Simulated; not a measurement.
LaSi (FeB-type structure)

Computed with an electronic-structure code (plane waves, PAW, 500 eV cutoff): r²SCAN, scalar-relativistic, no spin polarisation, Γ-centred 4×8×6 mesh, 0.05 eV Gaussian smearing. The datasets are the program's generated set soft_2.

```yaml
crystal:
  lattice:
    - [8.49418, 0.00000, 0.00000]
    - [0.00000, 4.01028, 0.00000]
    - [0.00000, 0.00000, 6.07376]
  atoms:
    - { symbol: La, position: [0.82000, 0.25000, 0.11336] }
    - { symbol: La, position: [0.32000, 0.25000, 0.38664] }
    - { symbol: La, position: [0.18000, 0.75000, 0.88664] }
    - { symbol: La, position: [0.68000, 0.75000, 0.61336] }
    - { symbol: Si, position: [0.96689, 0.25000, 0.61593] }
    - { symbol: Si, position: [0.46689, 0.25000, 0.88407] }
    - { symbol: Si, position: [0.03311, 0.75000, 0.38407] }
    - { symbol: Si, position: [0.53311, 0.75000, 0.11593] }
```

The start was a prototype's sites filled with these elements; the Crystallography Open Database holds the compound in this structure.

Problem. Which orbitals carry the states at the Fermi level, and how many states are there?

Solution. Within 0.1 eV of it: La 5d 72 %, Si 3p 16 % (shares among the projected shells). The density of states at the Fermi level is about 6.8 states/eV per cell, averaged over 0.3 eV.

Density of states (tetrahedra, averaged over 0.4 eV; states/eV per cell of 8 atoms; energy in eV from the Fermi level; projections on Löwdin-orthogonalised atomic orbitals, summed over sites):

```csv
E,total,La 4f,La 5d,Si 3p,Si 3s,La 6s
-5.65,3.6,0.0,0.6,0.7,1.7,0.3
-5.25,0.3,0.0,0.1,0.1,0.2,0.0
-4.85,0.0,0.0,0.0,0.0,0.0,0.0
-4.45,0.0,0.0,0.0,0.0,0.0,0.0
-4.05,0.0,0.0,0.0,0.0,0.0,0.0
-3.65,4.5,0.0,0.9,2.8,0.1,0.5
-3.25,4.3,0.1,0.9,2.7,0.1,0.3
-2.85,5.3,0.1,1.3,3.2,0.1,0.3
-2.45,6.0,0.1,1.5,3.8,0.1,0.2
-2.05,8.1,0.2,2.5,4.6,0.2,0.3
-1.65,4.2,0.1,1.7,2.0,0.1,0.1
-1.25,6.2,0.2,2.7,2.8,0.1,0.2
-0.85,1.9,0.1,1.0,0.6,0.0,0.1
-0.45,4.8,0.2,3.3,0.8,0.1,0.2
-0.05,7.1,0.3,4.9,1.1,0.2,0.2
0.35,4.8,0.5,3.3,0.6,0.1,0.1
0.75,5.2,0.9,2.9,0.8,0.2,0.2
1.15,5.8,1.6,3.0,0.7,0.1,0.1
1.55,10.2,4.7,3.8,0.8,0.2,0.2
1.95,18.7,13.3,3.4,0.7,0.2,0.3
2.35,39.6,36.0,2.4,0.4,0.1,0.1
2.75,66.3,62.5,3.0,0.4,0.1,0.1
```

Spin–orbit coupling, which matters for such heavy elements, is left out.

Cost: the r2SCAN single point behind this (8 atoms in its input) took 31 s of wall time on 4 threads of AMD EPYC 9R45 (Zen 5), with a peak memory of 2.1 GiB. Command: `dft run input.yaml --threads 4 --pin off --max-ram 8192MiB --backend cpu --events-out ev --progress --plain --runs-dir out`. The host was shared, so the time is rough. The program was a development build.
